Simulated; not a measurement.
## SrAl4 (BaAl4-type structure)

Level of theory: DFT, PBE, scalar-relativistic, no spin polarisation; plane waves to 420 eV with PAW datasets, Γ-centred 10×10×10 mesh, 0.05 eV Gaussian smearing; PAW files: the program's generated set soft_2.

```
Sr Al
1.0
    -2.23014    2.23014    5.62749
     2.23014   -2.23014    5.62749
     2.23014    2.23014   -5.62749
Sr Al
1 4
Direct
  0.00000 0.00000 0.00000
  0.75000 0.25000 0.50000
  0.25000 0.75000 0.50000
  0.38380 0.38380 0.00000
  0.61620 0.61620 0.00000
```

The compound is reported in the structure type of the start.

The run above is the reference. The same cell was run again with other input settings; several of them aren't fit for production, so the rows show the settings' effect and aren't properties of the material.

| keys changed | outcome | ΔE (meV/atom) | P (GPa) | gap on the mesh (eV) | cell moment (μB) | largest force component (eV/Å) | SCF iterations | rough core-seconds | new warnings |
| --- | --- | --- | --- | --- | --- | --- | --- | --- | --- |
| none (reference) | converged | 0.0 | 0.0 | metal | – | 0.000 | – | – | – |
| scf.occupations.width: 0.05 → 0.3; kpoints.mp_grid.grid: [10, 10, 10] → [7, 7, 7] | converged | -2.0 | 0.0 | metal | – | 0.038 | 7 | 3 | – |
| hamiltonian.xc: "pbe" → "r2scan" | converged | – | -0.5 | metal | – | 0.052 | 7 | 10 | cutoff below recommended |
| basis.ecutwfc: 420 → "450 eV" | converged | -0.3 | 0.0 | metal | – | 0.000 | 6 | 6 | – |
| hamiltonian.xc: "pbe" → "lda"; basis.xc_grid: 1; scf.occupations.method: "gaussian" → "fermi_dirac"; scf.occupations.width: 0.05 → 0.15 | converged | – | -3.0 | metal | – | 0.021 | 6 | 9 | – |
| basis.ecutwfc: 420 → "500 eV"; scf.eigensolver.kind: "davidson" | converged | -0.4 | 0.0 | metal | – | 0.000 | 6 | 10 | – |
| basis.xc_grid: 3 | converged | 0.0 | 0.0 | metal | – | 0.000 | 6 | 6 | – |
| scf.eigensolver.kind: "davidson"; scf.algorithm: "direct_min" | converged | 0.0 | 0.0 | metal | – | 0.000 | 5 | 15 | – |

These changes also left energy (to 0.1 meV/atom), pressure, gap, moment and forces as in the reference: scf.lower_state_search: "off"; scf.initial_density.chi_scale: 0.0.

ΔE is the energy with the smearing extrapolated to zero. It is left out where the change alters the Hamiltonian or the spin treatment. The varied runs start from atomic densities (corrected by the program's trained start where that serves), with the default search for lower states unless a row changes it.

Q: What happens with these changes: scf.occupations.method: "gaussian" → "fermi_dirac"?

A: outcome converged, ΔE (meV/atom) 0.0, P (GPa) 0.0, gap on the mesh (eV) metal, largest force component (eV/Å) 0.002, SCF iterations 6, rough core-seconds 9.

Hardware for the timed runs behind this: 4 threads of Intel Xeon 6975P-C (Granite Rapids). The hosts were shared with other jobs. The program was a development build.
